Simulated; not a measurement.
All numbers below come from DFT PBE, scalar-relativistic, plane waves, PAW. Settings: cutoff 420 eV, Γ-centred meshes spaced at most about 0.3 Å⁻¹, and about 0.25 Å⁻¹ or finer for metals (2π included), Gaussian smearing. No spin polarisation.

Formation energies are uncorrected and refer to the elements' standard structures at the same level (O₂ as a molecule). The references include grey tin.

These are static total energies at zero pressure. The comparison covers the computed candidates alone. Weakly bound directions are ill-defined at this level, which has no dispersion term.

A search for Sn3O2 gave 7 distinct relaxed structures. Coordination counts O atoms around Sn (those within 1.25 times the shortest such distance or 1.15 times the sum of covalent radii; the shortest distance is added where it is long for a bond; a slash parts the counts of unlike sites). Cells relaxed within their symmetry can be saddle points.

**Question.** Which structure of Sn3O2 came out lowest?

**Answer.** The one with space group P4/nmm (No. 129), reached from: a cell proposed by chemical analogy. It has a = 3.786 Å, c = 14.807 Å, 21.2 Å³/atom, no gap on the mesh. Sn on its first site has 4 O at 2.25 Å and 12 Sn at 3.59–3.79 Å; Sn on its second site is surrounded by 4 O at 2.23 Å; around Sn on its third site lie 4 Sn at 3.31 Å and 8 Sn at 3.79 Å; O has 4 Sn at 2.23–2.25 Å and 4 O at 2.68 Å. Its energy over the elements is −0.92 eV/atom. It lies below the elements, which doesn't yet make it stable against other compounds or structures. An observed structure of this formula, if there is one, may be missing.

```cif
data_structure
_symmetry_space_group_name_H-M 'P4/nmm:1'
_symmetry_Int_Tables_number 129
_cell_length_a 3.7863
_cell_length_b 3.7863
_cell_length_c 14.8072
_cell_angle_alpha 90.000
_cell_angle_beta 90.000
_cell_angle_gamma 90.000
_cell_volume 212.27
loop_
_atom_site_label
_atom_site_type_symbol
_atom_site_symmetry_multiplicity
_atom_site_Wyckoff_symbol
_atom_site_fract_x
_atom_site_fract_y
_atom_site_fract_z
_atom_site_occupancy
Sn1 Sn 2 c 0.00000 0.50000 0.25362 1
Sn2 Sn 2 c 0.50000 0.00000 0.09252 1
Sn3 Sn 2 c 0.50000 0.00000 0.43455 1
O1 O 4 f 0.50000 0.50000 0.17198 1
```

**Question.** How much higher is the R-3m structure with 21.0 Å³/atom and coordination Sn 3/6 from 3.3 Å (reached from: anti-tetradymite type (R-3m))?

**Answer.** 285 meV/atom. It has no gap on its mesh.

**Question.** How much higher is the I4/mmm structure with 19.1 Å³/atom and coordination Sn 4/8 from 3.9 Å (reached from: a cell proposed by chemical analogy)?

**Answer.** 98 meV/atom. It has no gap on its mesh.

Some types were kept out of the candidates beforehand, so the set may lack a known form.
